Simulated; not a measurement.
## Energy ranking of Cs2Ge3 structures

Theory: DFT PBE, scalar-relativistic, plane waves, PAW. All cells share a 420 eV cutoff and Γ-centred k meshes spaced at most about 0.3 Å⁻¹ (about 0.25 or finer for metals, 2π included). No spin polarisation.

Energies over the elements count from the elements' standard structures at the same level, with no fitted energy shifts.

Temperature and zero-point effects are left out. Only the structures computed here compete, so a lower one can exist. The k mesh leaves some 4 meV/atom of noise in the energy of each metallic cell.

Invented guesses were relaxed alike, and ends that match in structure were merged. ΔE counts from the first row. Coordination counts Ge atoms around Cs (those within 1.25 times the shortest such distance or 1.15 times the sum of covalent radii; a plus sign parts nearer from farther groups; the shortest distance is added where it is long for a bond; a slash parts the counts of unlike sites). The ends were matched against large subsets of the Crystallography Open Database and the Materials Project, so a missing match doesn't prove that a structure is unreported.

```tsv
#	reached from	type and space group	atoms	Å³/atom	coordination	ΔE (meV/atom)	gap on mesh (eV)	in databases
1	Ba2Bi3 type (Immm)	Immm (No. 71)	5	39.2	Cs 10	0	0.00	no match
2	Cu3Te2 type (P4mm)	P4mm (No. 99)	5	43.6	Cs 4+1/4+4	7	0.00	no match
3	Sb2Te3 type (R-3m)	R-3m (No. 166)	5	36.5	Cs 6+3	209	0.00	no match
4	Co3Ge2 type (P-6m2)	P-6m2 (No. 187)	5	45.4	Cs 2+6/9	302	0.00	no match
5	random cell	P-6m2 (No. 187)	5	44.5	Cs 9/6+6 from 4.3 Å	367	0.00	no match
6	random cell	Pm-3m (No. 221)	5	46.5	Cs 6/12 from 4.3 Å	1265	0.00	no match
```

The lowest: Space group Immm (No. 71), orthorhombic, a = 4.710 Å, b = 7.221 Å, c = 11.513 Å. Around Cs lie 8 Ge at 3.89–4.13 Å, 1 Cs at 4.03 Å and 2 Ge at 4.42 Å; Ge on a site of symmetry mmm has 4 Ge at 2.67 Å, 4 Cs at 4.13 Å and 4 Cs at 4.42 Å; Ge on a site of symmetry m2m has 1 Ge at 2.51 Å, 2 Ge at 2.67 Å and 6 Cs at 3.89–3.95 Å. Its energy over the elements is −0.02 eV/atom. The formation energy is too near zero to say whether this cell lies below the elements. An observed structure of this formula, if there is one, may be missing.

Space group Immm (No. 71). a = 4.710 Å, b = 7.221 Å, c = 11.513 Å, α = 90.00°, β = 90.00°, γ = 90.00°
```tsv
atom	site	symmetry	x	y	z
Cs	4j	mm2	0.0000	0.5000	0.1750
Ge	2a	mmm	0.0000	0.0000	0.0000
Ge	4h	m2m	0.5000	0.8263	0.0000
```

The second: Space group P4mm (No. 99), tetragonal, a = 4.308 Å, c = 11.739 Å. Cs on its first site has 4 Ge at 3.63 Å, 4 Cs at 4.31 Å and 1 Ge at 4.54 Å; Cs on its second site has 4 Ge at 3.60 Å, 4 Ge at 4.13 Å and 4 Cs at 4.31 Å; Ge on a site of symmetry 2mm is surrounded by 2 Ge at 2.69 Å, 4 Ge at 3.05 Å, 2 Cs at 3.63 Å and 2 Cs at 4.13 Å; Ge on a site of symmetry 4mm is surrounded by 4 Ge at 2.69 Å, 4 Cs at 3.60 Å, 4 Ge at 4.31 Å and 1 Cs at 4.54 Å. Counting Ge atoms around Cs, the first has Cs 10 and the second has Cs 4+1/4+4. The first holds Ge–Ge pairs (shortest 2.51 Å); in the second the shortest Ge–Ge distance is 2.69 Å, near bonding range too. Cells relaxed within their symmetry can be saddle points.

```cif
data_structure
_symmetry_space_group_name_H-M 'P4mm'
_symmetry_Int_Tables_number 99
_cell_length_a 4.3081
_cell_length_b 4.3081
_cell_length_c 11.7385
_cell_angle_alpha 90.000
_cell_angle_beta 90.000
_cell_angle_gamma 90.000
_cell_volume 217.86
loop_
_atom_site_label
_atom_site_type_symbol
_atom_site_symmetry_multiplicity
_atom_site_Wyckoff_symbol
_atom_site_fract_x
_atom_site_fract_y
_atom_site_fract_z
_atom_site_occupancy
Cs1 Cs 1 a 0.00000 0.00000 0.76724 1
Cs2 Cs 1 b 0.50000 0.50000 0.31639 1
Ge1 Ge 2 c 0.50000 0.00000 0.01634 1
Ge2 Ge 1 a 0.00000 0.00000 0.15370 1
```

Some candidate types were left out of the draw beforehand, so a known form may be missing.
